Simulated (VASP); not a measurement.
# Cu: screened Coulomb integrals in the open shell of a free atom (constrained RPA), by potentials

Cu, atom in box, 1 atom in the cell.

| Potentials | Screened Coulomb integral, mean over all pairs of the shell (eV) | Time (s) |
|---|---|---|
| Cu_GW | 7.30 | 652 |
| Cu_sv_GW | 7.28 | 474 |

Limits: the atom sits in a small periodic box, whose images bear on all the integrals, and no larger one was tried.

## Input of the first row

INCAR.step1:
```
ALGO     = Normal         # electronic algorithm
EDIFF    = 1E-7           # SCF threshold, eV
ENCUT    = 420            # plane-wave cutoff, eV
GGA      = PE             # functional
ISMEAR   = -1             # smearing method
LASPH    = True           # aspherical terms in the spheres
LCHARG   = False          # write CHGCAR
LWAVE    = True           # write WAVECAR
NELM     = 150            # most SCF steps
PREC     = Accurate       # precision mode
SIGMA    = 0.1            # smearing width, eV
```

INCAR.step2, as INCAR.step1 but for:
```
- ALGO = Normal
- NELM = 150
+ ALGO = Exact
+ LOPTICS = True
+ NBANDS = 156
+ NELM = 1
```

INCAR.step3:
```
ALGO     = CRPA           # electronic algorithm
ENCUT    = 420            # plane-wave cutoff, eV
ENCUTGW  = 100            # cutoff of the response function
GGA      = PE             # functional
ISMEAR   = -1             # smearing method
LASPH    = True           # aspherical terms in the spheres
LCHARG   = False          # write CHGCAR
LOCALIZED_BASIS= BLOCH        
LWAVE    = False          # write WAVECAR
NBANDS   = 156            # bands
NCRPA_BANDS= 6            
NTARGET_STATES= 6            
PREC     = Accurate       # precision mode
PRECFOCK = Fast         
SIGMA    = 0.1            # smearing width, eV
```

INCAR.step4, as INCAR.step3 but for:
```
- NCRPA_BANDS = 6
```

KPOINTS:
```
k-points
0
Gamma
  1 1 1
```

POSCAR:
```
Cu
1.0
    7.5000000000      0.0000000000      0.0000000000
    0.0000000000      7.5000000000      0.0000000000
    0.0000000000      0.0000000000      7.5000000000
Cu
1
Direct
    0.5000000000      0.5000000000      0.5000000000
```

Commands (each step's output is kept before the next begins):
```
cat potpaw_PBE.64/Cu_GW/POTCAR > POTCAR
cp INCAR.step1 INCAR
mpirun -np 4 vasp_std > vasp.out
cp INCAR.step2 INCAR
mpirun -np 4 vasp_std > vasp.out
cp INCAR.step3 INCAR
mpirun -np 4 vasp_std > vasp.out
rm WFULL*.tmp
cp INCAR.step4 INCAR
mpirun -np 4 vasp_std > vasp.out
```

Changes of the last row against the first:
```
(step 2)
- NBANDS = 156
+ NBANDS = 160
(step 3)
- NBANDS = 156
- NCRPA_BANDS = 6
- NTARGET_STATES = 6
+ NBANDS = 160
+ NCRPA_BANDS = 10
+ NTARGET_STATES = 10
(step 4)
- NBANDS = 156
- NTARGET_STATES = 6
+ NBANDS = 160
+ NTARGET_STATES = 10
- cat potpaw_PBE.64/Cu_GW/POTCAR > POTCAR
+ cat potpaw_PBE.64/Cu_sv_GW/POTCAR > POTCAR
```

VASP 6.6.1 took 652 s on 4 cores (AMD EPYC 7R43 (Zen 3)), a shared host.
